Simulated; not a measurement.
Method: DFT PBE, scalar-relativistic, plane waves, PAW. Several structures of CuSbSe₄ from a search were relaxed, and the powder pattern of one of them was computed from 10° to 70° in 2θ (λ = 1.5406 Å).

Cu Kα1 powder pattern (kinematic, no thermal factors).
```
2θ (°)  relative intensity
 14.13                  28
 18.42                   2
 24.13                  20
 27.34                   4
 28.07                 100
 28.47                   3
 34.39                   3
 37.35                  15
 37.66                  12
 39.29                   4
 39.88                   1
 43.29                   3
 45.23                  49
 49.42                  19
 50.17                  19
 51.67                   4
 53.19                   2
 55.73                   3
 56.42                   2
 57.80                  24
 58.03                   1
 58.92                   6
 63.76                   6
 64.61                   3
 67.77                   3
 68.66                   2
```

**Question.** Which structure gives it?
A. Space group R-3m (No. 166), trigonal, a = 4.599 Å, c = 23.047 Å. Cu is surrounded by 2 Se at 2.52 Å and 6 Se at 2.68 Å; Sb has 6 Se at 2.97 Å and 2 Se at 3.50 Å; Se on its first site has 3 Cu at 2.68 Å, 3 Se at 2.74 Å, 3 Se at 3.43 Å and 1 Sb at 3.50 Å; 1 more site not described.
B. Space group I-42m (No. 121), tetragonal, a = 5.212 Å, c = 12.530 Å. Cu is surrounded by 4 Se at 2.37 Å; around Sb lie 4 Se at 2.54 Å; Se has 1 Cu at 2.37 Å and 1 Sb at 2.54 Å.
C. Space group P-6m2 (No. 187), hexagonal, a = 3.822 Å, c = 10.953 Å. Around Cu lie 6 Se at 2.54 Å; Sb has 6 Se at 2.88 Å; around Se on its first site lie 1 Se at 2.53 Å, 3 Cu at 2.54 Å and 3 Se at 3.23 Å; 1 more site not described.

**Answer.** B. Its strongest line, at 2θ = 28.07°, has d = λ/(2 sin θ) = 3.176 Å and is the (1 1 2) reflection of the conventional I-42m cell with a = 5.212 Å, c = 12.530 Å. The others have their strongest lines at 31.6° (P-6m2); 39.1° (R-3m). In energy it lies 53 meV/atom above the lowest of those shown.

These are computed cells and needn't be stable.

Time and hardware: 3 of the runs behind this (PBE cell relaxation; inputs of 6 atoms) took 4.5 to 17 min of wall time each, on one thread of Arm Neoverse V1. Launch command: `dft run input.yaml --threads 1 --pin off --max-ram 2560MiB --backend cpu --events-out ev --progress --plain --runs-dir out`. The hosts were shared, so the times are rough. The program was a development build.
